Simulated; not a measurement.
Computed with an electronic-structure code, DFT PBE, scalar-relativistic, plane waves, PAW. All cells share a 420 eV cutoff and Γ-centred k meshes spaced at most about 0.3 Å⁻¹ (2π included). No spin polarisation in the final relaxations.

These are static total energies at zero pressure.

Two relaxed structures of Mg2ZnTe3:

A.

```cif
data_structure
_symmetry_space_group_name_H-M 'P6_3mc'
_symmetry_Int_Tables_number 186
_cell_length_a 4.5165
_cell_length_b 4.5165
_cell_length_c 22.3067
_cell_angle_alpha 90.000
_cell_angle_beta 90.000
_cell_angle_gamma 120.000
_cell_volume 394.06
loop_
_atom_site_label
_atom_site_type_symbol
_atom_site_symmetry_multiplicity
_atom_site_Wyckoff_symbol
_atom_site_fract_x
_atom_site_fract_y
_atom_site_fract_z
_atom_site_occupancy
Mg1 Mg 2 b 0.33333 0.66667 0.33744 1
Mg2 Mg 2 b 0.33333 0.66667 0.66637 1
Zn1 Zn 2 b 0.33333 0.66667 0.00190 1
Te1 Te 2 b 0.33333 0.66667 0.12223 1
Te2 Te 2 b 0.33333 0.66667 0.46433 1
Te3 Te 2 b 0.33333 0.66667 0.79273 1
```

B.

```cif
data_structure
_symmetry_space_group_name_H-M 'P6_3/mmc'
_symmetry_Int_Tables_number 194
_cell_length_a 4.1997
_cell_length_b 4.1997
_cell_length_c 20.3284
_cell_angle_alpha 90.000
_cell_angle_beta 90.000
_cell_angle_gamma 120.000
_cell_volume 310.51
loop_
_atom_site_label
_atom_site_type_symbol
_atom_site_symmetry_multiplicity
_atom_site_Wyckoff_symbol
_atom_site_fract_x
_atom_site_fract_y
_atom_site_fract_z
_atom_site_occupancy
Mg1 Mg 4 e 0.00000 0.00000 0.83522 1
Zn1 Zn 2 a 0.00000 0.00000 0.50000 1
Te1 Te 2 d 0.33333 0.66667 0.75000 1
Te2 Te 4 f 0.33333 0.66667 0.07921 1
```

Question: Which would you expect to be lower, and how large is the difference?

Answer: A is lower, by 136 meV/atom. A has Mg and Zn ordered on wurtzite sites, space group P6_3mc (No. 186), 32.8 Å³/atom and a gap of 1.41 eV on its mesh; B has Mg and Zn ordered on nickel arsenide sites, space group P6_3/mmc (No. 194), 25.9 Å³/atom and a gap of 0.07 eV. Counting Te atoms around Mg and Zn (those within 1.25 times the shortest such distance or 1.15 times the sum of covalent radii), A has Mg 4, Zn 4 and B has Mg 6, Zn 6. The lower one is the more open, so pressure narrows the difference. Both come from invented guesses.

These runs have no spin–orbit coupling, which can matter for Te. Kohn–Sham gaps at this level usually fall short of measured ones. The missing spin–orbit coupling can work the other way here. Cells relaxed within their symmetry can be saddle points.

Timing: of two of the runs behind this (PBE cell relaxation; inputs of 12 atoms), the shorter needed 3.7 min of wall time and the longer 4.4 min, on one thread of Intel Xeon Platinum 8259CL (Skylake/Cascade Lake). Launch command: `dft run input.yaml --threads 1 --pin off --max-ram 2560MiB --backend cpu --events-out ev --progress --plain --runs-dir out`. The hosts were shared with other jobs. The program was a development build.
